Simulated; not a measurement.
Level of theory: DFT PBE, scalar-relativistic, plane waves, PAW. All cells share a 420 eV cutoff and Γ-centred k meshes spaced at most about 0.3 Å⁻¹ (about 0.25 or finer for metals, 2π included). No spin polarisation.

All energies are static (0 K, no zero-point motion).

Problem. Order these relaxed structures of Ca3SiN by energy, lowest first, with the energy over the lowest of them.
A.

```cif
data_structure
_symmetry_space_group_name_H-M 'Pm-3m'
_symmetry_Int_Tables_number 221
_cell_length_a 4.8003
_cell_length_b 4.8003
_cell_length_c 4.8003
_cell_angle_alpha 90.000
_cell_angle_beta 90.000
_cell_angle_gamma 90.000
_cell_volume 110.62
loop_
_atom_site_label
_atom_site_type_symbol
_atom_site_symmetry_multiplicity
_atom_site_Wyckoff_symbol
_atom_site_fract_x
_atom_site_fract_y
_atom_site_fract_z
_atom_site_occupancy
Ca1 Ca 3 d 0.50000 0.00000 0.00000 1
Si1 Si 1 b 0.50000 0.50000 0.50000 1
N1 N 1 a 0.00000 0.00000 0.00000 1
```

B.

```cif
data_structure
_symmetry_space_group_name_H-M 'P4mm'
_symmetry_Int_Tables_number 99
_cell_length_a 4.4741
_cell_length_b 4.4741
_cell_length_c 7.5354
_cell_angle_alpha 90.000
_cell_angle_beta 90.000
_cell_angle_gamma 90.000
_cell_volume 150.84
loop_
_atom_site_label
_atom_site_type_symbol
_atom_site_symmetry_multiplicity
_atom_site_Wyckoff_symbol
_atom_site_fract_x
_atom_site_fract_y
_atom_site_fract_z
_atom_site_occupancy
Ca1 Ca 1 b 0.50000 0.50000 0.95231 1
Ca2 Ca 2 c 0.50000 0.00000 0.33599 1
Si1 Si 1 b 0.50000 0.50000 0.59187 1
N1 N 1 a 0.00000 0.00000 0.20825 1
```

C.

```cif
data_structure
_symmetry_space_group_name_H-M 'P-62m'
_symmetry_Int_Tables_number 189
_cell_length_a 6.9358
_cell_length_b 6.9358
_cell_length_c 3.7885
_cell_angle_alpha 90.000
_cell_angle_beta 90.000
_cell_angle_gamma 120.000
_cell_volume 157.83
loop_
_atom_site_label
_atom_site_type_symbol
_atom_site_symmetry_multiplicity
_atom_site_Wyckoff_symbol
_atom_site_fract_x
_atom_site_fract_y
_atom_site_fract_z
_atom_site_occupancy
Ca1 Ca 3 f 0.32974 0.00000 0.00000 1
Si1 Si 1 b 0.00000 0.00000 0.50000 1
N1 N 1 a 0.00000 0.00000 0.00000 1
```

Solution. A (0 meV/atom), C (529 meV/atom), B (789 meV/atom). Forms: A antiperovskite type, Pm-3m; C P-62m; B P4mm. Counting Ca or Si atoms around N (for each partner element, those within 1.25 times its shortest distance or 1.15 times the sum of covalent radii, where it is the nearest in units of that sum or under 1.3): A has N 6; C has N 5; B has N 4. All come from invented guesses.

A magnetic state wasn't ruled out in cells without spin, among them Pm-3m, P-62m, P4mm. Cells relaxed within their symmetry can be saddle points. Some types were kept out of the candidates beforehand, so the set may lack a known form.
